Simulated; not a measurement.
## Structure relaxation of BeMo₂

Computed with DFT PBE, scalar-relativistic, plane waves, PAW. Cutoff 420 eV, Γ-centred k mesh, Gaussian smearing, no spin polarisation in the final step.

The start puts BeMo₂ on the AlB2 structure type (P6/mmm, No. 191), with Be in place of Al, Mo in place of B, at a guessed volume.

```yaml
crystal:
  lattice:
    - [3.33637, 0.00000, 0.00000]
    - [-1.66818, 2.88938, 0.00000]
    - [0.00000, 0.00000, 3.60239]
  atoms:
    - { symbol: Be, position: [0.00000, 0.00000, 0.00000] }
    - { symbol: Mo, position: [0.33333, 0.66667, 0.50000] }
    - { symbol: Mo, position: [0.66667, 0.33333, 0.50000] }
```

Steps on the 6×6×6 mesh (3 atoms). 11 of 17 steps are shown, and the free energy counts from the last. Trial steps that were taken back and renewals of the plane-wave basis can be among the rows.

| step | ΔF (meV/atom) | V (Å³/atom) | P (GPa) |
| --- | --- | --- | --- |
| 1 | 3737.4 | 11.58 | 169.19 |
| 2 | 2370.3 | 12.79 | 97.10 |
| 4 | 964.4 | 14.59 | 27.00 |
| 5 | 601.4 | 14.84 | 12.26 |
| 7 | 288.9 | 14.80 | -4.61 |
| 8 | 197.2 | 14.24 | -1.68 |
| 10 | 141.9 | 13.86 | -1.30 |
| 11 | 141.1 | 13.80 | 0.14 |
| 13 | 1.8 | 14.29 | 2.08 |
| 14 | 0.2 | 14.47 | -0.32 |
| 17 | 0.0 | 14.44 | 0.04 |

A final relaxation ran on a 12×12×18 mesh. The relaxed crystal, P6/mmm (No. 191):

```cif
data_structure
_symmetry_space_group_name_H-M 'P6/mmm'
_symmetry_Int_Tables_number 191
_cell_length_a 4.4162
_cell_length_b 4.4162
_cell_length_c 2.5667
_cell_angle_alpha 90.000
_cell_angle_beta 90.000
_cell_angle_gamma 120.000
_cell_volume 43.35
loop_
_atom_site_label
_atom_site_type_symbol
_atom_site_symmetry_multiplicity
_atom_site_Wyckoff_symbol
_atom_site_fract_x
_atom_site_fract_y
_atom_site_fract_z
_atom_site_occupancy
Be1 Be 1 a 0.00000 0.00000 0.00000 1
Mo1 Mo 2 d 0.33333 0.66667 0.50000 1
```

- Volume per atom: 14.45 Å³
- Density: 7.70 g/cm³
- Energy over the elements: 0.45 eV/atom
- Gap on the 12×12×18 mesh: 0 eV (a metal)

The zero of energy is the elements' standard structures at the same level; no fitted shifts are applied.

The final run used a 12×12×18 mesh on its 3-atom cell and 0.10 eV smearing. The k mesh leaves about 4 meV/atom of noise in metals.

A later test with randomly moved atoms lowered the energy by 278 meV/atom on a coarse mesh, so it isn't stable against such moves and is likely a saddle point held by symmetry.

Cost: 6 runs of about 4.4 core-minutes in all, on Intel Xeon 6975P-C (Granite Rapids) (shared hosts).